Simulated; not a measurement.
## Trial structures of Ga₂AsSe₄: starts and ends

These are results of DFT PBE, scalar-relativistic, plane waves, PAW, not measurements. All cells share a 420 eV cutoff and Γ-centred k meshes spaced about 0.3 Å⁻¹ or finer (0.25 for metals, 2π included). No spin polarisation in the final relaxations.

Each guess was relaxed in cell and atoms at zero pressure, within the symmetry of its start. These are static total energies at zero pressure. Coordination counts Se atoms around As and Ga (those within 1.25 times the shortest such distance or 1.15 times the sum of covalent radii; a plus sign parts nearer from farther groups; a slash parts the counts of unlike sites).

| guess | made from | start group | V start (Å³/atom) | end group | V end (Å³/atom) | coordination at the end | gap on mesh (eV) | E over the lowest end (meV/atom) |
| --- | --- | --- | --- | --- | --- | --- | --- | --- |
| 1 | a cell proposed by chemical analogy | I-4 | 23.7 | ? | ? | ? | ? | ? |
| 2 | a cell proposed by chemical analogy | P-3m1 | 23.6 | P-3m1 | 27.7 | Ga 3/4, As 6 | 0.28 | 0 |
| 3 | a cell proposed by chemical analogy | C2/m | 23.6 | C2/m | 22.9 | Ga 6, As 6 | 0 | 130 |
| 4 | Ag2HgI4 type | P-42m | 26.7 | P-42m | 28.1 | Ga 4, As 4 | 0 | 124 |
| 5 | a cell proposed by chemical analogy | R-3m | 23.7 | R-3m | 23.8 | Ga 3+3, As 6 | 0 | 88 |

Guess 1 as it starts:

```
Ga As Se
1.0
    -2.80000    2.80000    5.30000
     2.80000   -2.80000    5.30000
     2.80000    2.80000   -5.30000
Ga As Se
2 1 4
Direct
  0.25000 0.75000 0.50000
  0.50000 0.50000 0.00000
  0.00000 0.00000 0.00000
  0.87000 0.40000 0.99000
  0.41000 0.88000 0.01000
  0.12000 0.13000 0.53000
  0.60000 0.59000 0.47000
```

Question: Predict the end of this guess and its energy over the lowest end.

Answer: It ends in space group I-4 (No. 82), with a = 6.315 Å, c = 9.747 Å, 27.8 Å³/atom and no gap. It lies 99 meV/atom over the lowest end, above guess 5 and below guess 4. Counting Se atoms around As and Ga, this end has Ga 4, As 4 and the lowest (guess 2) has Ga 3/4, As 6.

```
Ga As Se
1.0
    -3.15733    3.15733    4.87360
     3.15733   -3.15733    4.87360
     3.15733    3.15733   -4.87360
Ga As Se
2 1 4
Direct
  0.25000 0.75000 0.50000
  0.50000 0.50000 0.00000
  0.00000 0.00000 0.00000
  0.87674 0.40180 0.01429
  0.38751 0.86245 0.98571
  0.13755 0.12326 0.52506
  0.59820 0.61249 0.47494
```

The zero of energy is the elements' standard structures at the same level; no fitted shifts are applied.

Question: Is the lowest end bound against the elements?

Answer: Yes: its formation energy is −0.391 eV/atom. A negative formation energy is needed for stability but isn't enough: competing phases decide.

For metals, differences of a few meV/atom aren't resolved. No dispersion correction is applied, so the spacing and binding between layers, chains or molecules are poorly described (P-3m1, R-3m), and this can change margins and order among such cells. Kohn–Sham gaps at this level usually fall short of measured ones. In R-3m, I-4, P-42m, C2/m an odd number of electrons in the primitive cell allows no gap without spin; a larger cell or a magnetic state could open one. A magnetic state wasn't ruled out in cells without spin, among them R-3m, I-4, P-42m, C2/m. The reference forms of As and Se are held partly by dispersion forces, which this level lacks. With atoms moved at random, I-4 came back. Without a clear test, and held by symmetry: P-3m1, R-3m, P-42m and C2/m. A lower structure may well exist outside this small set. Some structure types and database cells were kept out of the candidates from the start, so a known form may be missing.

Run times: 10 of the runs behind this (PBE cell relaxation; inputs of 7 to 14 atoms) needed 56 s to 15 min of wall time each (median 2.2 min), on 1 to 4 threads of Intel Xeon Platinum 8375C (Ice Lake). Launch command of the longest: `dft run input.yaml --threads 1 --pin off --max-ram 2560MiB --backend cpu --events-out ev --progress --plain --runs-dir out`. The hosts were shared, so the times are rough. The program was a development build.
